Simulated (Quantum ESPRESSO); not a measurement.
# Si4H3C in Quantum ESPRESSO: settings compared, part 2 of 2

Quantum ESPRESSO 7.5. The steps go on from the part before.

**3. Relaxation of the atoms, PBEsol**

pw.in

```
&CONTROL
  calculation = 'relax'
  prefix = 'pwscf'
  outdir = './tmp'
  pseudo_dir = './pseudo'
  tprnfor = .true.
  disk_io = 'low'
  nstep = 40
  forc_conv_thr = 0.0004
  etot_conv_thr = 1d-05
/
&SYSTEM
  ibrav = 0
  nat = 16
  ntyp = 3
  ecutwfc = 45
  ecutrho = 360
  nbnd = 32
  occupations = 'smearing'
  smearing = 'fd'
  degauss = 0.00367493
/
&ELECTRONS
  conv_thr = 3.2d-09
  electron_maxstep = 120
  mixing_beta = 0.5
/
&IONS
  ion_dynamics = 'bfgs'
/
ATOMIC_SPECIES
Si    28.0850 si_pbesol_v1.uspp.F.UPF
C     12.0110 c_pbesol_v1.2.uspp.F.UPF
H      1.0080 h_pbesol_v1.4.uspp.F.UPF
CELL_PARAMETERS angstrom
   3.8402969286    0.0000000000    0.0000000000
   1.9201484643    3.3257946983    0.0000000000
   0.0000000000    0.0000000000   26.6906652639
ATOMIC_POSITIONS crystal
Si     0.0000000000    0.0000000000    0.6909031709
Si     0.3333333333    0.3333333333    0.6615334523
Si     0.3333333333    0.3333333333    0.5734242965
Si     0.6666666667    0.6666666667    0.5440545779
Si     0.6666666667    0.6666666667    0.4559454221
Si     0.0000000000    0.0000000000    0.4265757035
Si     0.0000000000    0.0000000000    0.3384665477
Si     0.3333333333    0.3333333333    0.3090968291
C      0.0000000000    0.0000000000    0.7613397816
H      0.1548502078    0.1548502078    0.7752023061
H      0.6902995845    0.1548502078    0.7752023061
H      0.1548502078    0.6902995845    0.7752023061
C      0.3333333333    0.3333333333    0.2386602184
H      0.1784831256    0.1784831256    0.2247976939
H      0.6430337489    0.1784831256    0.2247976939
H      0.1784831256    0.6430337489    0.2247976939
K_POINTS automatic
6 6 1 0 0 0
```

Potentials or basis: GBRV 1.5 PBEsol.

Command:

```bash
> OMP_NUM_THREADS=1 mpirun -n 8 pw.x -nk 2 -in pw.in > pw.out
```

pw.out:

```text
This program is part of the open-source Quantum ESPRESSO suite
     for quantum simulation of materials; please cite
[... 6 lines left out ...]
     using ibrav=0 with symmetry is DISCOURAGED, use correct ibrav instead

     K-points division:     npool     =       2
     Subspace diagonalization in iterative solution of the eigenvalue problem:
     a serial algorithm will be used

     --------------------
     sticks:   dense  smooth     PW     G-vecs:    dense   smooth      PW
     Min         321     162     49                66217    23452    3815
     Max         322     163     50                66264    23487    3828
     Sum        1285     649    199               264929    93851   15291

     Using Slab Decomposition

     bravais-lattice index     =            0
     lattice parameter (alat)  =       7.2571  a.u.
     unit-cell volume          =    2300.4682 (a.u.)^3
     number of atoms/cell      =           16
     number of atomic types    =            3
     number of electrons       =        46.00
     number of Kohn-Sham states=           32
     kinetic-energy cutoff     =      45.0000  Ry
     charge density cutoff     =     360.0000  Ry
     scf convergence threshold =      3.2E-09
     mixing beta               =       0.5000
     number of iterations used =            8  plain     mixing
     energy convergence thresh.=      1.0E-05
     force convergence thresh. =      4.0E-04
[... 462 lines left out ...]
     estimated scf accuracy    <          2.2E-11 Ry
     smearing contrib. (-TS)   =      -0.00000406 Ry
     internal energy E=F+TS    =    -106.40729190 Ry

     The total energy is F=E-TS. E is the sum of the following terms:
     one-electron contribution =    -617.36028571 Ry
     hartree contribution      =     322.39442132 Ry
     xc contribution           =     -45.49335262 Ry
     ewald contribution        =     234.05192510 Ry

     convergence has been achieved in   8 iterations

     negative rho (up, down):  2.850E-04 0.000E+00

     Forces acting on atoms (cartesian axes, Ry/au):

     atom    1 type  1   force =     0.00000000    0.00000000   -0.00010081
     atom    2 type  1   force =     0.00000000    0.00000000    0.00008882
     atom    3 type  1   force =    -0.00000000    0.00000000   -0.00003702
     atom    4 type  1   force =     0.00000000    0.00000000   -0.00014254
     atom    5 type  1   force =     0.00000000   -0.00000000    0.00014254
     atom    6 type  1   force =     0.00000000    0.00000000    0.00003702
[... 8 lines left out ...]
     atom   15 type  3   force =     0.00003971   -0.00002293   -0.00001473
     atom   16 type  3   force =     0.00000000    0.00004586   -0.00001473

     Total force =     0.000306     Total SCF correction =     0.000008
     Energy error            =      9.0E-07 Ry
     Gradient error          =      1.4E-04 Ry/Bohr

     bfgs converged in  18 scf cycles and  17 bfgs steps
     (criteria: energy <  1.0E-05 Ry, force <  4.0E-04 Ry/Bohr)

     End of BFGS Geometry Optimization

     Final energy             =    -106.4072959616 Ry

Begin final coordinates

ATOMIC_POSITIONS (crystal)
Si               0.0000000000       -0.0000000000        0.6910157991
Si               0.3333333333        0.3333333333        0.6612264490
Si               0.3333333333        0.3333333333        0.5733064693
Si               0.6666666667        0.6666666667        0.5440246305
Si               0.6666666667        0.6666666667        0.4559753695
Si              -0.0000000000        0.0000000000        0.4266935307
Si               0.0000000000        0.0000000000        0.3387735510
Si               0.3333333333        0.3333333333        0.3089842009
C               -0.0000000000        0.0000000000        0.7627018836
H                0.1543438312        0.1543438312        0.7777976112
H                0.6913123378        0.1543438312        0.7777976112
H                0.1543438312        0.6913123378        0.7777976112
C                0.3333333333        0.3333333333        0.2372981164
H                0.1789895022        0.1789895022        0.2222023888
H                0.6420209956        0.1789895022        0.2222023888
H                0.1789895022        0.6420209956        0.2222023888
End final coordinates

=------------------------------------------------------------------------------=
   JOB DONE.
=------------------------------------------------------------------------------=
```

Run time: 6.4 min. Hardware: 8 MPI ranks of AMD EPYC 7R43 (Zen 3), shared host; peak memory 2.6 GiB.

What came out:

```
Free energy                  : -1447.7450 eV
Energy gained by relaxing    : 3.1 meV/atom
Ionic steps                  : 18
Largest force after relaxing : 0.004 eV/Å
Band gap on the k mesh       : 0.77 eV, indirect (least direct gap 1.53 eV)
```

Forces on the atoms (eV/Å):
```
Si   0.000  0.000 -0.003
Si   0.000  0.000  0.002
Si   0.000  0.000 -0.001
Si   0.000  0.000 -0.004
Si   0.000  0.000  0.004
Si   0.000  0.000  0.001
Si   0.000  0.000 -0.002
Si   0.000  0.000  0.003
C    0.000  0.000  0.000
H    0.001  0.001  0.000
H   -0.001  0.001  0.000
H    0.000 -0.001  0.000
C    0.000  0.000  0.000
H   -0.001 -0.001  0.000
H    0.001 -0.001  0.000
H    0.000  0.001  0.000
```

Step by step:
| step | energy change (eV) | largest force (eV/Å) |
| --- | --- | --- |
| 1 | 0.0000 | 0.5481 |
| 2 | -0.0197 | 0.3051 |
| 3 | -0.0323 | 0.1604 |
| 4 | -0.0386 | 0.1147 |
| 5 | -0.0419 | 0.1280 |
| 6 | -0.0443 | 0.0817 |
| 7 | -0.0450 | 0.0335 |
| 8 | -0.0453 | 0.0335 |
| 9 | -0.0455 | 0.0276 |
| 10 | -0.0458 | 0.0424 |
| 11 | -0.0461 | 0.0476 |
| 12 | -0.0464 | 0.0442 |
| 13 | -0.0470 | 0.0414 |
| 14 | -0.0478 | 0.0448 |
| 15 | -0.0485 | 0.0491 |
| 16 | -0.0489 | 0.0324 |
| 17 | -0.0490 | 0.0104 |
| 18 | -0.0490 | 0.0037 |

Final structure:
```
CELL_PARAMETERS angstrom
3.84030 0.00000 0.00000
1.92015 3.32579 0.00000
0.00000 0.00000 26.69067
ATOMIC_POSITIONS crystal
Si 0.00000 0.00000 0.69102
Si 0.33333 0.33333 0.66123
Si 0.33333 0.33333 0.57331
Si 0.66667 0.66667 0.54402
Si 0.66667 0.66667 0.45598
Si 0.00000 0.00000 0.42669
Si 0.00000 0.00000 0.33877
Si 0.33333 0.33333 0.30898
C 0.00000 0.00000 0.76270
H 0.15434 0.15434 0.77780
H 0.69131 0.15434 0.77780
H 0.15434 0.69131 0.77780
C 0.33333 0.33333 0.23730
H 0.17899 0.17899 0.22220
H 0.64202 0.17899 0.22220
H 0.17899 0.64202 0.22220
```

A hybrid or GW would open this gap; PBEsol tends to underestimate it.
